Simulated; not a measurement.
Theory: DFT PBE, scalar-relativistic, plane waves, PAW. Several structures of TaBr3F2 were relaxed, and the powder pattern of one of them was computed from 10° to 70° in 2θ (λ = 1.5406 Å; lines under 1 % are left out).

Cu Kα1 powder pattern (kinematic, no thermal factors).
```
2θ (°)  relative intensity
 17.92                 100
 19.02                  26
 26.25                   4
 30.63                   2
 32.62                  47
 33.26                   7
 36.30                  43
 38.59                  51
 41.30                   2
 42.86                  22
 47.74                  22
 50.05                   1
 51.40                  13
 51.85                   4
 54.02                  14
 55.72                  14
 59.03                   4
 59.43                   1
 63.77                  10
 66.08                   6
 67.21                   1
 68.34                  14
 69.83                  14
 69.83                   9
```

Task: Which structure gives it?
1.

```cif
data_structure
_symmetry_space_group_name_H-M 'P4mm'
_symmetry_Int_Tables_number 99
_cell_length_a 3.5376
_cell_length_b 3.5376
_cell_length_c 11.3605
_cell_angle_alpha 90.000
_cell_angle_beta 90.000
_cell_angle_gamma 90.000
_cell_volume 142.18
loop_
_atom_site_label
_atom_site_type_symbol
_atom_site_symmetry_multiplicity
_atom_site_Wyckoff_symbol
_atom_site_fract_x
_atom_site_fract_y
_atom_site_fract_z
_atom_site_occupancy
Ta1 Ta 1 b 0.50000 0.50000 0.17163 1
Br1 Br 1 a 0.00000 0.00000 0.65429 1
Br2 Br 1 a 0.00000 0.00000 0.28893 1
Br3 Br 1 b 0.50000 0.50000 0.95796 1
F1 F 1 a 0.00000 0.00000 0.07652 1
F2 F 1 b 0.50000 0.50000 0.35067 1
```

2.

```cif
data_structure
_symmetry_space_group_name_H-M 'R-3m:H'
_symmetry_Int_Tables_number 166
_cell_length_a 9.3237
_cell_length_b 9.3237
_cell_length_c 6.2552
_cell_angle_alpha 90.000
_cell_angle_beta 90.000
_cell_angle_gamma 120.000
_cell_volume 470.93
loop_
_atom_site_label
_atom_site_type_symbol
_atom_site_symmetry_multiplicity
_atom_site_Wyckoff_symbol
_atom_site_fract_x
_atom_site_fract_y
_atom_site_fract_z
_atom_site_occupancy
Ta1 Ta 3 b 0.00000 0.00000 0.50000 1
Br1 Br 9 e 0.66667 0.83333 0.33333 1
F1 F 6 c 0.00000 0.00000 0.20167 1
```

3.

```cif
data_structure
_symmetry_space_group_name_H-M 'P-3m1'
_symmetry_Int_Tables_number 164
_cell_length_a 3.7149
_cell_length_b 3.7149
_cell_length_c 10.0930
_cell_angle_alpha 90.000
_cell_angle_beta 90.000
_cell_angle_gamma 120.000
_cell_volume 120.62
loop_
_atom_site_label
_atom_site_type_symbol
_atom_site_symmetry_multiplicity
_atom_site_Wyckoff_symbol
_atom_site_fract_x
_atom_site_fract_y
_atom_site_fract_z
_atom_site_occupancy
Ta1 Ta 1 a 0.00000 0.00000 0.00000 1
Br1 Br 1 b 0.00000 0.00000 0.50000 1
Br2 Br 2 d 0.66667 0.33333 0.22578 1
F1 F 2 d 0.33333 0.66667 0.04628 1
```

Result: 2. Its strongest line, at 2θ = 17.92°, has d = λ/(2 sin θ) = 4.945 Å and is the (1 0 1) reflection of the conventional R-3m cell with a = 9.324 Å, c = 6.255 Å. The others have their strongest lines at 26.4° (1); 33.0° (3).

The cells needn't be stable.
